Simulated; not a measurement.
Theory: DFT PBE, scalar-relativistic, plane waves, PAW. All cells share a 420 eV cutoff and Γ-centred k meshes spaced at most about 0.3 Å⁻¹ (about 0.25 or finer for metals, 2π included). No spin polarisation in the final relaxations.

These are static total energies at zero pressure. All come from trial cells, and lower structures may exist.

**Question.** Order these relaxed structures of Sc₂AlF₃ by energy, lowest first, with the energy over the lowest of them.
1.

Space group P6/mmm (No. 191). a = 5.342 Å, b = 5.342 Å, c = 3.457 Å, α = 90.00°, β = 90.00°, γ = 120.00°
```csv
atom,site,symmetry,x,y,z
Sc,2c,-6m2,0.3333,0.6667,0.0000
Al,1a,6/mmm,0.0000,0.0000,0.0000
F,3g,mmm,0.5000,0.0000,0.5000
```

2.

Space group P6/mmm (No. 191). a = 5.491 Å, b = 5.491 Å, c = 4.007 Å, α = 90.00°, β = 90.00°, γ = 120.00°
```
atom  site  symmetry       x       y       z
  Sc    2d      -6m2  0.3333  0.6667  0.5000
  Al    1b     6/mmm  0.0000  0.0000  0.5000
   F    2c      -6m2  0.3333  0.6667  0.0000
   F    1a     6/mmm  0.0000  0.0000  0.0000
```

3.

Space group R-3m:H (No. 166). a = 5.090 Å, b = 5.090 Å, c = 15.288 Å, α = 90.00°, β = 90.00°, γ = 120.00°
```json
{"atom": "Sc", "site": "6c", "symmetry": "3m", "x": "0.3333", "y": "0.6667", "z": "0.9244"}
{"atom": "Al", "site": "3a", "symmetry": "-3m", "x": "0.0000", "y": "0.0000", "z": "0.0000"}
{"atom": "F", "site": "9d", "symmetry": ".2/m", "x": "0.1667", "y": "0.3333", "z": "0.8333"}
```

4.

Space group P4mm (No. 99). a = 2.837 Å, b = 2.837 Å, c = 11.946 Å, α = 90.00°, β = 90.00°, γ = 90.00°
```
atom  site  symmetry       x       y       z
  Sc    1a       4mm  0.0000  0.0000  0.9319
  Sc    1b       4mm  0.5000  0.5000  0.5358
  Al    1b       4mm  0.5000  0.5000  0.1152
   F    1a       4mm  0.0000  0.0000  0.6355
   F    1a       4mm  0.0000  0.0000  0.4398
   F    1b       4mm  0.5000  0.5000  0.8418
```

**Answer.** 3 (0 meV/atom), 4 (13 meV/atom), 1 (78 meV/atom), 2 (95 meV/atom). Forms: 3 R-3m; 4 P4mm; 1 P6/mmm; 2 P6/mmm. Counting F atoms around Al and Sc (those within 1.25 times the shortest such distance or 1.15 times the sum of covalent radii, 1.27 where that leaves under three; the shortest distance is added where it exceeds 1.18 times the sum of covalent radii; a slash parts the counts of unlike sites): cell 3 has Sc 3, Al 6 from 2.9 Å; cell 4 has Sc 4/8, Al 1 from 3.3 Å; cell 1 has Sc 6, Al 12 from 3.2 Å; cell 2 has Sc 2, Al 2.

The k mesh leaves some 4 meV/atom of noise in the energy of each metallic cell. No dispersion correction is applied, so the spacing and binding between layers, chains or molecules are poorly described (P4mm), and this can change margins and order among such cells. A magnetic state wasn't ruled out in cells without spin, among them R-3m, P6/mmm at 17.4 Å³/atom. Cells relaxed within their symmetry can be saddle points. Some types were kept out of the candidates beforehand, so the set may lack a known form.

Timing: 4 of the runs behind this (PBE cell relaxation; inputs of 6 atoms) took 70 s to 1.7 min of wall time each, on one thread of Arm Neoverse V2. Launch command: `dft run input.yaml --threads 1 --pin off --max-ram 2560MiB --backend cpu --events-out ev --progress --plain --runs-dir out`. The hosts were shared, and the program was a development build.
